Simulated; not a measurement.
Guessed and relaxed cells of SiGe6

The cell of SiGe6 is invented: random cell by space group and Wyckoff sites (C222, No. 21). Lengths were set from tabulated atomic sizes, so they are only a guess.

start.cif

```cif
data_structure
_symmetry_space_group_name_H-M 'C222'
_symmetry_Int_Tables_number 21
_cell_length_a 6.1370
_cell_length_b 8.1048
_cell_length_c 6.0142
_cell_angle_alpha 90.000
_cell_angle_beta 90.000
_cell_angle_gamma 90.000
_cell_volume 299.14
loop_
_atom_site_label
_atom_site_type_symbol
_atom_site_symmetry_multiplicity
_atom_site_Wyckoff_symbol
_atom_site_fract_x
_atom_site_fract_y
_atom_site_fract_z
_atom_site_occupancy
Si1 Si 2 c 0.50000 0.00000 0.50000 1
Ge1 Ge 8 l 0.36133 0.17804 0.85664 1
Ge2 Ge 4 i 0.00000 0.00000 0.75573 1
```

These are results of an electronic-structure code, DFT PBE, scalar-relativistic, plane waves, PAW, not measurements. Cutoff 420 eV, Gaussian smearing, Γ-centred meshes. Cell and atoms relax first on a coarse mesh, the cell is then made exact in the group found at 0.06 to 0.08 Å, and last on a converged mesh; the steps can't lower the symmetry of their start. No spin polarisation.

end.cif

```cif
data_structure
_symmetry_space_group_name_H-M 'Cmmm'
_symmetry_Int_Tables_number 65
_cell_length_a 5.0050
_cell_length_b 9.6739
_cell_length_c 5.8284
_cell_angle_alpha 90.000
_cell_angle_beta 90.000
_cell_angle_gamma 90.000
_cell_volume 282.20
loop_
_atom_site_label
_atom_site_type_symbol
_atom_site_symmetry_multiplicity
_atom_site_Wyckoff_symbol
_atom_site_fract_x
_atom_site_fract_y
_atom_site_fract_z
_atom_site_occupancy
Si1 Si 2 c 0.50000 0.00000 0.50000 1
Ge1 Ge 8 n 0.50000 0.20458 0.77682 1
Ge2 Ge 4 k 0.00000 0.00000 0.73218 1
```

The symmetry goes from C222 (No. 21) to Cmmm (No. 65). The volume per atom shrinks by 5.7 %, from 21.4 to 20.2 Å³. The shortest distance goes from 1.80 Å (Ge–Ge) to 2.55 Å (Si–Ge). The end is written in a standard setting, so origin, axes and order of atoms can differ from the start's.

```
Volume per atom                          : 20.16 Å³
Density                                  : 5.46 g/cm³
Formation energy                         : +0.31 eV/atom
Gap on the 8×8×6 mesh of the 7-atom cell : 0 eV (a metal)
```

The zero of energy is the elements' standard structures at the same level; no fitted shifts are applied. A positive value: parting into the elements would lower its energy.

The last run used Gaussian smearing of 0.10 eV. Symmetry constrained the relaxation, so the result can be a saddle point. Another cell of the same search, in R-3, lies 0.30 eV/atom lower, so this cell isn't the stable form at this level.

Time and hardware: 3 of the runs behind this (PBE cell relaxation; inputs of 7 to 14 atoms) took 2 to 7 min of wall time each, on one thread of Arm Neoverse V2. Launch command: `dft run input.yaml --threads 1 --pin off --max-ram 2560MiB --backend cpu --events-out ev --progress --plain --runs-dir out`. The hosts were shared with other jobs. The program was a development build.
